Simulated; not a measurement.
## CN on Nb(110), hollow start, 2x2 cell: work function, bands and core levels

What would XPS and UPS show for CN on Nb(110), hollow start, 2x2 cell?

Main program and level: unnamed code; DFT, PBE, plane-wave PAW, default files, scalar-relativistic.

### Step 1. Set-up

The cell holds 4 atoms: 4 Nb. Cell: a = 3.310 Å, b = 2.867 Å, c = 22.022 Å, α = 90.0°, β = 90.0°, γ = 54.7°. It derives from Nb. Vacuum lies along c.

### Step 2. The clean face

The clean face is the reference for what the added atoms change.

File input.yaml:

```yaml
crystal:
  lattice:
    - [3.31, 0.0, 0.0]
    - [1.655, 2.3405234457, 0.0]
    - [0.0, 0.0, 22.0215703372]
  atoms:
    - { symbol: Nb, position: [0.0, 0.0, 0.659424833] }
    - { symbol: Nb, position: [0.5, 0.0, 0.553141611] }
    - { symbol: Nb, position: [0.0, 0.0, 0.446858389] }
    - { symbol: Nb, position: [0.5, 0.0, 0.340575167] }
kpoints:
  mp_grid: { grid: [16, 16, 1] }
scf:
  occupations: { method: fermi_dirac, width: 0.05 }
  n_extra_bands: 12
hamiltonian:
  xc: pbe
  pseudopotentials: { kind: paw }
output:
  forces: true
  write_potential: true
  volumetric_format: []
  dos:
    projected: true
    de: 0.05
    e_range: [-30, 12]
    method: { smearing: { sigma: 0.1, scheme: gaussian } }
efield:
  axis: 3
  dipole_correction: true
relax:
  f_tol: 0.03
  max_steps: 50
  constraints: [{ sites: [2, 3] }]
```

Command:

```bash
dft run input.yaml --threads 8 --pin off --max-ram 20480MiB --backend cpu --events-out ev --progress --plain --runs-dir out
```

Numbers of over 12 decimals in the logs are rounded to 6 here.

Output:

```text
scf.n_extra_bands = 12 over 26 filled bands (N_el = 52.0): the run solves 38 bands
Engine: dft, aarch64-unknown-linux-gnu
Pseudopotentials: kind: paw
Pseudopotential: Nb, paw, valence charge 13, recommended cutoff 420 eV (normal), Nb.paw
Functional definition: PBE
  parameter kappa = 0.804
  parameter beta = 0.066725
  exchange = pbe_x(kappa = kappa, mu = beta*pi^2/3)
  correlation = pbe_c(beta = beta)
Crystal: 4 atoms, lattice volume = 170.604 Å³
Basis set: ecut = 420 eV, 3347 PW (Γ), exchange–correlation on 48×40×300 points (8 copies of the dense FFT grid, shifted against one another)
Bands: 38, of which v1, the nominal top of the filled ones, is band 26 counted from 1 (25 counted from 0)
Symmetry: 4 space group operations
k-points: 73 of 256
Non-local potential: Nb, projectors of the file, l = 0: 3, l = 1: 2, l = 2: 2, l = 3: 1
PAW form: soft (Blöchl's): semilocal exchange-correlation on the pseudo side does not see the compensation charge
PAW one-centre angular grid: Nb, 590 points (default); XC on 64 Gauss nodes
Initial density: superposition of atomic densities (neutral atoms: chi_scale 0, normalization atom), corrected by the library's trained network
Initial wavefunctions: pseudopotential atomic-orbital guess
Functional: x = pbe(κ = 0.804, μ = 0.219515), c = pbe(β = 0.066725)
SCF iter   1: F=—  HF=-18207.215434 eV  |F-HF|=—  |Δ(HF+E_count)|=         —  Δρ=1.05e-2  dr2=3.48e0  ethr=1.77e-3  p=0.000 e·Å  D=1.42e-13 V/Å  ΔV_dip=-0.00 eV  dr2_dipole=2.90e-6  V_vac-E_F(+/−)=4.88/4.88 eV  ⟨swp⟩=7.4  Hψ=11995  notcnv=0  defer=36
efield: sawtooth ramp at fractional position 0.9500 (placed from the atoms, in the widest stretch of the axis that holds none; the zero of the levels goes with the place), width 0.1000; the density the first Hamiltonian is built on has a dipole p = 0.000 e·Å; the dipole correction subtracts the counter field D = 1.42e-13 V/Å, which shifts the + side's vacuum level by -0.00 eV against the − side's; the planar-averaged density in the ramp window peaks in size at 2.9e-5 e/Å³
preconditioner: auto → LDOS  [metal: Δε(μ)=0.003 eV  Ē_g=4.469 eV  σ=0.050 eV  W_gap=0.01  n_scr=14 (ndim 8)  ℏωp=12.7 eV  f_vac=0.492  D(μ)=4.91/eV (n_scr^D=16)  β→1.0]
SCF iter   2: F=—  HF=-18207.107963 eV  |F-HF|=—  |Δ(HF+E_count)|=   1.07e-1  Δρ=3.13e-3  dr2=1.68e-1  ethr=1.77e-3  p=-0.000 e·Å  D=-4.61e-7 V/Å  ΔV_dip=0.00 eV  dr2_dipole=1.10e-6  V_vac-E_F(+/−)=4.48/4.48 eV  ⟨swp⟩=1.9  Hψ=3644  notcnv=0  defer=169
SCF iter   3: F=—  HF=-18207.104220 eV  |F-HF|=—  |Δ(HF+E_count)|=   3.74e-3  Δρ=7.89e-4  dr2=1.03e-2  ethr=3.22e-4  p=-0.000 e·Å  D=-2.34e-6 V/Å  ΔV_dip=0.00 eV  dr2_dipole=1.99e-7  V_vac-E_F(+/−)=4.55/4.55 eV  ⟨swp⟩=2.0  Hψ=3087  notcnv=0  defer=239
SCF iter   4: F=—  HF=-18207.103559 eV  |F-HF|=—  |Δ(HF+E_count)|=   6.61e-4  Δρ=1.85e-4  dr2=1.20e-4  ethr=1.97e-5  p=0.000 e·Å  D=6.84e-7 V/Å  ΔV_dip=-0.00 eV  dr2_dipole=2.99e-9  V_vac-E_F(+/−)=4.53/4.53 eV  ⟨swp⟩=2.0  Hψ=3257  notcnv=0  defer=240
iter 5 did not close the SCF: its close was put off for the readings that it lacked (scf_convergence_deferred on its scf_iter line)
SCF iter   5: F=-18207.103558 eV  HF=-18207.103557 eV  |F-HF|=1.06e-6  |Δ(HF+E_count)|=   2.18e-6  Δρ=3.83e-5  dr2=4.32e-6  ethr=2.30e-7  p=0.000 e·Å  D=3.85e-7 V/Å  ΔV_dip=-0.00 eV  dr2_dipole=1.67e-10  V_vac-E_F(+/−)=4.53/4.53 eV  ⟨swp⟩=2.0  Hψ=3462  notcnv=0  defer=238
SCF iter   6: F=-18207.103560 eV  HF=-18207.103561 eV  |F-HF|=5.83e-7  |Δ(HF+E_count)|=   3.66e-6  Δρ=1.23e-5  dr2=1.02e-6  ethr=8.30e-9  p=0.000 e·Å  D=2.96e-7 V/Å  ΔV_dip=-0.00 eV  dr2_dipole=1.65e-12  V_vac-E_F(+/−)=4.53/4.53 eV  ⟨swp⟩=13.7  Hψ=23623  notcnv=0
SCF 1 converged in 6 iterations: F = -18207.103560 eV  dr2 = 1.02e-6
  greatest PAW one-centre occupation: 0.998 electrons in one spin orbital (limit 2), on the Nb atom at site 1 (counted from 0), in its partial waves of l = 0
relax step   1: F+E_penalty+E_count = -18207.10356019 eV  Δ(F+E_penalty+E_count) = +0.000e0 eV  max|allowed force component| = 4.081e-1 eV/Å  Δτ_max = 0.0000 Å  (6 SCF iters, dr2 threshold 2.25e-5 eV, accepted)
Initial density: handed on by an earlier stage of this run
Initial wavefunctions: those handed on with the density
iter 1 solved again at ethr=1.91e-3 eV; its pass at ethr=3.10e-3 eV (dr2=9.96e-1 eV) is discarded
SCF iter   1: F=—  HF=-18207.172202 eV  |F-HF|=—  |Δ(HF+E_count)|=         —  Δρ=1.13e-2  dr2=9.46e-1  ethr=1.91e-3  p=0.000 e·Å  D=2.65e-7 V/Å  ΔV_dip=-0.00 eV  dr2_dipole=9.20e-3  V_vac-E_F(+/−)=4.57/4.57 eV  ⟨swp⟩=1.0  Hψ=10262  notcnv=0  defer=191
efield: sawtooth ramp at fractional position 0.9500 (handed on by an earlier solve), width 0.1000; the density the first Hamiltonian is built on has a dipole p = 0.000 e·Å; the dipole correction subtracts the counter field D = 2.65e-7 V/Å, which shifts the + side's vacuum level by -0.00 eV against the − side's; the planar-averaged density in the ramp window peaks in size at 8.9e-6 e/Å³
preconditioner: auto → LDOS  [metal: Δε(μ)=0.016 eV  Ē_g=4.562 eV  σ=0.050 eV  W_gap=0.08  n_scr=14 (ndim 8)  ℏωp=12.7 eV  f_vac=0.498  D(μ)=4.79/eV (n_scr^D=14)  β→1.0]
SCF iter   2: F=—  HF=-18207.121776 eV  |F-HF|=—  |Δ(HF+E_count)|=   5.04e-2  Δρ=5.05e-3  dr2=1.87e-1  ethr=1.82e-3  p=0.012 e·Å  D=1.24e-2 V/Å  ΔV_dip=-0.27 eV  dr2_dipole=1.62e-3  V_vac-E_F(+/−)=4.26/4.53 eV  ⟨swp⟩=2.2  Hψ=3834  notcnv=0  defer=194
SCF iter   3: F=—  HF=-18207.107786 eV  |F-HF|=—  |Δ(HF+E_count)|=   1.40e-2  Δρ=1.83e-3  dr2=2.53e-2  ethr=3.59e-4  p=0.005 e·Å  D=4.81e-3 V/Å  ΔV_dip=-0.11 eV  dr2_dipole=1.66e-3  V_vac-E_F(+/−)=4.44/4.55 eV  ⟨swp⟩=2.8  Hψ=4238  notcnv=0  defer=235
SCF iter   4: F=—  HF=-18207.104443 eV  |F-HF|=—  |Δ(HF+E_count)|=   3.34e-3  Δρ=3.85e-4  dr2=5.27e-4  ethr=4.86e-5  p=0.005 e·Å  D=5.75e-3 V/Å  ΔV_dip=-0.13 eV  dr2_dipole=1.27e-5  V_vac-E_F(+/−)=4.42/4.54 eV  ⟨swp⟩=2.4  Hψ=4315  notcnv=0  defer=248
SCF iter   5: F=—  HF=-18207.104356 eV  |F-HF|=—  |Δ(HF+E_count)|=   8.69e-5  Δρ=1.10e-4  dr2=3.97e-5  ethr=1.01e-6  p=0.005 e·Å  D=5.71e-3 V/Å  ΔV_dip=-0.13 eV  dr2_dipole=2.86e-6  V_vac-E_F(+/−)=4.42/4.54 eV  ⟨swp⟩=2.5  Hψ=3863  notcnv=0  defer=249
SCF iter   6: F=-18207.104366 eV  HF=-18207.104372 eV  |F-HF|=5.31e-6  |Δ(HF+E_count)|=   1.54e-5  Δρ=3.19e-5  dr2=6.20e-6  ethr=2.00e-8  p=0.005 e·Å  D=5.53e-3 V/Å  ΔV_dip=-0.12 eV  dr2_dipole=2.10e-6  V_vac-E_F(+/−)=4.42/4.54 eV  ⟨swp⟩=17.6  Hψ=24612  notcnv=0
SCF 2 converged in 6 iterations: F = -18207.104366 eV  dr2 = 6.20e-6
  Residual-converged pass: ⟨swp⟩=1.0  Hψ=3066  notcnv=0  max |occ|·‖R‖ = 7.0e-9 eV (tolerance 1.0e-8 eV)  dr2=6.20e-6  dr2_onsite=3.37e-8  max |Δocc| = 2.6e-10
relax step   2: F+E_penalty+E_count = -18207.10436626 eV  Δ(F+E_penalty+E_count) = -8.061e-4 eV  max|allowed force component| = 5.159e-1 eV/Å  Δτ_max = 0.1926 Å  (6 SCF iters, dr2 threshold 1.04e-5 eV, accepted)
iter 1 solved again at ethr=4.84e-4 eV; its pass at ethr=3.10e-3 eV (dr2=2.52e-1 eV) is discarded
SCF iter   1: F=—  HF=-18207.143814 eV  |F-HF|=—  |Δ(HF+E_count)|=         —  Δρ=5.45e-3  dr2=2.55e-1  ethr=4.84e-4  p=0.005 e·Å  D=5.53e-3 V/Å  ΔV_dip=-0.12 eV  dr2_dipole=3.56e-3  V_vac-E_F(+/−)=4.40/4.52 eV  ⟨swp⟩=1.5  Hψ=9172  notcnv=0  defer=232
efield: sawtooth ramp at fractional position 0.9500 (handed on by an earlier solve), width 0.1000; the density the first Hamiltonian is built on has a dipole p = 0.005 e·Å; the dipole correction subtracts the counter field D = 5.53e-3 V/Å, which shifts the + side's vacuum level by -0.12 eV against the − side's; the planar-averaged density in the ramp window peaks in size at 6.3e-6 e/Å³
preconditioner: auto → LDOS  [metal: Δε(μ)=0.012 eV  Ē_g=4.486 eV  σ=0.050 eV  W_gap=0.06  n_scr=14 (ndim 8)  ℏωp=12.7 eV  f_vac=0.494  D(μ)=5.45/eV (n_scr^D=36)  β→1.0]
SCF iter   2: F=—  HF=-18207.130361 eV  |F-HF|=—  |Δ(HF+E_count)|=   1.35e-2  Δρ=1.94e-3  dr2=1.78e-2  ethr=4.84e-4  p=-0.000 e·Å  D=-1.48e-4 V/Å  ΔV_dip=0.00 eV  dr2_dipole=6.94e-6  V_vac-E_F(+/−)=4.55/4.55 eV  ⟨swp⟩=2.2  Hψ=3440  notcnv=0  defer=232
SCF iter   3: F=—  HF=-18207.129132 eV  |F-HF|=—  |Δ(HF+E_count)|=   1.23e-3  Δρ=9.44e-4  dr2=7.11e-3  ethr=3.42e-5  p=0.003 e·Å  D=3.26e-3 V/Å  ΔV_dip=-0.07 eV  dr2_dipole=8.46e-4  V_vac-E_F(+/−)=4.46/4.54 eV  ⟨swp⟩=3.3  Hψ=5442  notcnv=0  defer=234
SCF iter   4: F=—  HF=-18207.128123 eV  |F-HF|=—  |Δ(HF+E_count)|=   1.01e-3  Δρ=2.94e-4  dr2=6.74e-4  ethr=1.37e-5  p=0.003 e·Å  D=2.72e-3 V/Å  ΔV_dip=-0.06 eV  dr2_dipole=9.12e-5  V_vac-E_F(+/−)=4.48/4.54 eV  ⟨swp⟩=1.9  Hψ=3340  notcnv=0  defer=235
SCF iter   5: F=—  HF=-18207.128085 eV  |F-HF|=—  |Δ(HF+E_count)|=   3.77e-5  Δρ=5.31e-5  dr2=2.83e-5  ethr=1.30e-6  p=0.002 e·Å  D=2.55e-3 V/Å  ΔV_dip=-0.06 eV  dr2_dipole=5.80e-6  V_vac-E_F(+/−)=4.48/4.54 eV  ⟨swp⟩=2.1  Hψ=3300  notcnv=0  defer=235
SCF iter   6: F=-18207.128085 eV  HF=-18207.128086 eV  |F-HF|=8.02e-7  |Δ(HF+E_count)|=   5.49e-7  Δρ=1.38e-5  dr2=1.02e-6  ethr=3.20e-8  p=0.002 e·Å  D=2.60e-3 V/Å  ΔV_dip=-0.06 eV  dr2_dipole=3.11e-7  V_vac-E_F(+/−)=4.48/4.54 eV  ⟨swp⟩=16.8  Hψ=23319  notcnv=0
SCF 3 converged in 6 iterations: F = -18207.128085 eV  dr2 = 1.02e-6
relax step   3: F+E_penalty+E_count = -18207.12808502 eV  Δ(F+E_penalty+E_count) = -2.372e-2 eV  max|allowed force component| = 1.889e-2 eV/Å  Δτ_max = 0.0912 Å  (6 SCF iters, dr2 threshold 1.66e-5 eV, accepted)
iter 1 solved again at ethr=1.95e-9 eV; its pass at ethr=3.10e-3 eV (dr2=1.01e-6 eV) is discarded
SCF iter   1: F=—  HF=-18207.128060 eV  |F-HF|=—  |Δ(HF+E_count)|=         —  Δρ=1.38e-5  dr2=1.01e-6  ethr=1.95e-9  p=0.002 e·Å  D=2.60e-3 V/Å  ΔV_dip=-0.06 eV  dr2_dipole=3.09e-7  V_vac-E_F(+/−)=4.48/4.54 eV  ⟨swp⟩=1.0  Hψ=7300  notcnv=0
efield: sawtooth ramp at fractional position 0.9500 (handed on by an earlier solve), width 0.1000; the density the first Hamiltonian is built on has a dipole p = 0.002 e·Å; the dipole correction subtracts the counter field D = 2.60e-3 V/Å, which shifts the + side's vacuum level by -0.06 eV against the − side's; the planar-averaged density in the ramp window peaks in size at 6.4e-6 e/Å³
preconditioner: auto → LDOS  [metal: Δε(μ)=0.029 eV  Ē_g=4.486 eV  σ=0.050 eV  W_gap=0.14  n_scr=14 (ndim 8)  ℏωp=12.7 eV  f_vac=0.494  D(μ)=5.21/eV (n_scr^D=28)  β→1.0]
SCF iter   2: F=—  HF=-18207.128086 eV  |F-HF|=—  |Δ(HF+E_count)|=   2.62e-5  Δρ=9.91e-6  dr2=6.47e-7  ethr=1.95e-9  p=0.002 e·Å  D=2.60e-3 V/Å  ΔV_dip=-0.06 eV  dr2_dipole=8.65e-8  V_vac-E_F(+/−)=4.48/4.54 eV  ⟨swp⟩=2.3  Hψ=4094  notcnv=0
SCF iter   3: F=-18207.128086 eV  HF=-18207.128086 eV  |F-HF|=5.06e-8  |Δ(HF+E_count)|=   3.89e-8  Δρ=2.74e-6  dr2=5.69e-8  ethr=1.92e-10  p=0.002 e·Å  D=2.62e-3 V/Å  ΔV_dip=-0.06 eV  dr2_dipole=2.22e-8  V_vac-E_F(+/−)=4.48/4.54 eV  ⟨swp⟩=9.7  Hψ=19853  notcnv=0
SCF 4 converged in 3 iterations: F = -18207.128086 eV  dr2 = 5.69e-8
relax step   4: F+E_penalty+E_count = -18207.12808600 eV  Δ(F+E_penalty+E_count) = -9.782e-7 eV  max|allowed force component| = 1.875e-2 eV/Å  Δτ_max = 0.0000 Å  (3 SCF iters, accepted)
NSCF: frozen V_eff on 73 k-points
the band table was solved once a step of the walk had ended and its energy, with any forces and stress, was formed, with the checks that follow a solve (14229 applications of the Hamiltonian). They found nothing against the state; the energy, forces and stress were not computed again (output.eigenvalues in the input reference)
WARN: The output density's exchange-correlation potential varies sharply where the density is thin. Do not read a vacuum level from v_tot or v_xc, or from such a field of the output density. On a cell that repeats whose density bears no net charge and no dipole along the vacuum's axis use v_es (v_loc + v_h of the components); under efield.dipole_correction with no amplitude use v_es + v_field, which holds any externa [...]
SCF converged after 3 iterations
Free energy (F): -18207.128086 eV
Harris-Foulkes:  -18207.128086 eV  (|F-HF|=5.06e-8)
Internal energy: -18207.084410 eV  (E = F + TS)
E sigma→0 (E₀):  -18207.106248 eV
Entropy (-TS):   -0.043676 eV (-10.919 meV/atom)
Fermi energy:    5.103069 eV
Dipole field:    D = 0.002408 V/Å  (p = 0.002270 e·Å, saw-weighted, corrected)
Work function:   Φ+ = 4.4815 eV   Φ− = 4.5345 eV
Levels:          The Fermi level and band energies are counted from a zero that moves with the ramp; work functions are not
--- Per-component energies (eV) ---
  E_band       = -934.143978
  E_kinetic    = 1574.491829
  E_local      = -42885.475369  (includes V_loc(G=0)·N_el)
  E_nonlocal   = 481.648018
  E_hartree    = 20586.978629
  E_xc         = -699.150896
  E_vxc        = -847.723706  (∫ρ·V_xc dr)
  E_paw        = -12293.976255  (= ΣΔE_a)
  E_vpaw       = -431.038016  (= ΣTr[D̂ρ^β])
  E_aug_tail   = 0.000026  (compensation charges beyond the density's cutoff)
  E_efield     = 0.000003  (sawtooth field / dipole correction)
  E_vefield    = 0.002798  (∫n·V_field dr)
  E_ewald      = 15028.399606
  E_smearing   = -0.043676  (= −TS)
  E_closure    = 0.000000  (closes the sum)
  Σ components = -18207.128086   (vs F -18207.128086, Δ=0.00e0)
--- Forces (eV/Å), atoms counted from 1 ---
  atom   1  Nb     0.00000000     0.00000000     0.01341343
  atom   2  Nb     0.00000000    -0.00000000    -0.01874588
  atom   3  Nb     0.00000000    -0.00000000    -0.44294197
  atom   4  Nb     0.00000000     0.00000000     0.44835748
  max |Σ_I F_I| component: 8.30e-5 eV/Å
--- Band table (eV; the first three rows and the last of 73) ---
  k-point 0: bands = [... 22 lower, 4.5642, 4.6255, 4.7963, 5.1996, 5.3026, 5.6885, 5.7676, 6.8096, ... 8 higher]
  k-point 1: bands = [... 22 lower, 4.6241, 4.7066, 4.8528, 5.2880, 5.3458, 5.5984, 5.6077, 6.3471, ... 8 higher]
  k-point 2: bands = [... 22 lower, 4.5666, 4.9256, 5.0520, 5.1626, 5.2192, 5.4645, 5.5752, 5.7569, ... 8 higher]
  k-point 72: bands = [... 22 lower, 3.9948, 4.4507, 4.5160, 4.5972, 5.1601, 5.1754, 5.3398, 6.8803, ... 8 higher]
--- Relaxed structure (4 steps of the walk, 4 accepted, 0 SCFs on fresh bases) ---
  F+E_penalty+E_count = -18207.12808600 eV   max|allowed force component| = 1.875e-2 eV/Å
  atoms:
    - { symbol: Nb, position: [1.2027483061053307e-18, -2.4054966122106615e-18, 0.654819] }
    - { symbol: Nb, position: [0.5, 2.8929792253028433e-19, 0.553696] }
    - { symbol: Nb, position: [0.0, 0.0, 0.446858389] }
    - { symbol: Nb, position: [0.5, 0.0, 0.340575167] }
```

Wall time 18 s (8 threads of Arm Neoverse V1, shared host); peak memory 0.86 GiB.

The steps of the relaxation:

```tsv
step	energy less that of the first step (eV)	largest force component (eV/Å)
1	0.0000	0.4081
2	-0.0008	0.5159
3	-0.0245	0.0189
4	-0.0245	0.0187
```

The run keeps the 4 symmetry operations that it works with, so distortions that break them were not tested.

The atoms that moved most (Å):

```tsv
atom	dx	dy	dz	length
Nb1	0.000	0.000	-0.101	0.101
Nb2	0.000	0.000	0.012	0.012
```

Numbers from this step:

| Quantity | Value |
| --- | --- |
| free energy | -18207.1281 eV |
| energy at zero smearing | -18207.1062 eV |
| smearing term TS | 0.04368 eV |
| Fermi energy | 5.103 eV |
| symmetry operations | 4 |
| zero of energy | Fermi level |
| share of occupied states in no projected shell | 0.0074 of the occupied states in the window |
| DOS at the Fermi level | 5.204 states/eV/cell |
| work function, upper face | 4.479 eV |
| work function, lower face | 4.537 eV |

The planar mean, electrostatic potential oscillates, so the rows of the table below give means over windows of 1 Å about each position, cut where the curve ends. Its maxima inside the range that stand out by 2 % of the span (Å: eV): 8.7: -0.996, 11.0: -0.981, 13.4: -2.06. Its minima: 7.5: -21.7, 9.8: -21.5, 12.2: -21.5, 14.4: -21.7.

From the Fermi level. The planar mean, electrostatic potential by z; means over each step:

```tsv
z (Å)	planar mean, electrostatic potential (eV)
0	4.51
1	4.53
2	4.54
3	4.53
4	4.51
5	4.26
6	2.00
7	-12.7
8	-12.5
9	-6.14
10	-17.5
11	-3.47
12	-17.2
13	-7.12
14	-14.1
15	-11.1
16	2.36
17	4.25
18	4.46
19	4.48
20	4.48
21	4.48
```

The spectra weight each projected shell by its atomic cross section (Dirac–Hartree–Slater) and angular factor, for unpolarised light with the analyser at 90° from the beam. Broadening, on top of any smearing of the DOS itself: a Gaussian of 0.35 eV and a Lorentzian of 0.05 eV plus 0 times the binding energy (full widths), Fermi edge at 77 K. Each atom is damped by exp[−depth/(λ cos θ)], θ = 30° from the normal, λ from the universal curve. Curves are cut 10 eV under the photon energy, above any shell that the free atom's threshold puts out of reach, or at the lower edge of the window: 11.2 eV at 21.2 eV, 30 eV at 60 eV, 30 eV at 1486.7 eV and 30 eV at 8047.8 eV. Dipole terms alone, which is rough above 3 keV; no background, satellites or final-state effects.

Share of each shell in the spectrum's area (%), by photon energy:

```tsv
shell	21.2 eV	60 eV	1486.7 eV	8047.8 eV
Nb 5s	0.1	2.1	3.0	11.8
Nb 4p	0.0	25.4	46.6	73.7
Nb 4d	99.8	72.5	50.2	14.3
```

The window's lower edge cuts through Nb 4p, so the shares at energies that reach it are artefacts of the cut.

At the Fermi level the DOS is 5.20 states/eV a cell, and on the broadened curves Nb 4d holds 85 % of the total there.

[end of part 1 of 5]

[Logs are printed without paths, hosts, clocks, repeated set-up lines and the standing remarks that a program may print on its own settings, such as how far it seeks lower states.]

[Hosts, paths, dates, database ids (printed as entryN), source tags and the programs' standing remarks are cut or masked in the printed files.]

[Maps of the electrostatic potential energy from the program leave out the sawtooth potential of an applied field or a dipole correction, so their vacuum need not be flat; work functions include it.]
